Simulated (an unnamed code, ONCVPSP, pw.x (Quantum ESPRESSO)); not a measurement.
## From atom to crystal: ONCV potential for Li (Z = 3)

- Element: lithium (Li)
- Generator: ONCVPSP 4.0.1.1 (patched build)
- Type: optimised norm-conserving Vanderbilt (ONCV)
- Functional: LDA (Perdew-Wang 92)
- Relativity: scalar-relativistic
- Frozen core: [He]
- Valence charge: 1
- Reference configuration: 2s0.75 2p0.25
- Partial waves: 2s: rc 2.60 bohr, ncon 4, nbas 9, qcut 3.1 1/bohr, local; 2p: rc 4.00 bohr, ncon 3, nbas 7, qcut 2.4 1/bohr, 2 projectors, debl 1 Ha
- Local potential: the s channel
- Core correction: Teter function fitted to the true core (icmod 2), fcfact 0.2

Atomic tests: cutoffs needed: 2.3 Ha and 3.6 Ha (the cutoffs (Ha) at which the residual kinetic energy of the hardest occupied pseudo-wave falls to 1 and 0.1 mHa per electron); ghost test: no bound ghost flagged; no localised positive-energy state flagged; largest excitation error: -3.9 meV (all-electron minus pseudo) for 2s0 2p1, out of 3 test configurations.

Crystal test: fcc Li in pw.x 7.5, no spin, 13³ k-points, Fermi–Dirac smearing 0.01 Ry, cutoffs 50/200 Ry. The reference is all-electron LAPW (unnamed code) with the same functional, mesh and smearing; V0 and B0 come from Birch–Murnaghan fits to the pressures at five volumes. Errors are pseudo minus all-electron; Δ is the rms difference of the E(V) curves that follow from these fits, minima aligned, over ±6 % about the mean V0. Mesh and smearing are coarse, so the numbers serve the comparison and aren't converged zero-temperature values; the lattice is a test structure that the element need not adopt.

```csv
V (Å³/atom),P all-electron (GPa),P pseudo (GPa)
18.111,0.78,-0.89
18.587,0.35,-1.15
19.064,-0.04,-1.39
19.541,-0.39,-1.60
20.017,-0.70,-1.79
```

All-electron: a0 = 4.237 Å (V0 = 19.01 Å³/atom), B0 = 14.9 GPa.

Pseudopotential: mean pressure error (GPa): -1.36. The pressure does not cross zero within the volumes sampled, so no fit is given. The largest radius (4.00 bohr) exceeds half the bond length (2.83 bohr), so the spheres overlap, which is one possible source of error among others. This is a poor potential for the solid. The atomic tests give no hint of an error of this size, and its cause was not traced.

**Question.** At the middle volume, how do free energy and pressure move when the wave cutoff is lowered (ecutrho kept at four times it)?

**Answer.**

```
cutoff (Ry)  shift of F (meV/atom)  shift of P (GPa)
         22                   +0.3             +0.00
         30                   +0.1             +0.00
         40                   +0.0             +0.00
```

The run at the middle volume (84 k-points, 4 iterations) took about 5 s on one core of a shared host (Neoverse-N1, 64 threads, 124 GiB, load 60).
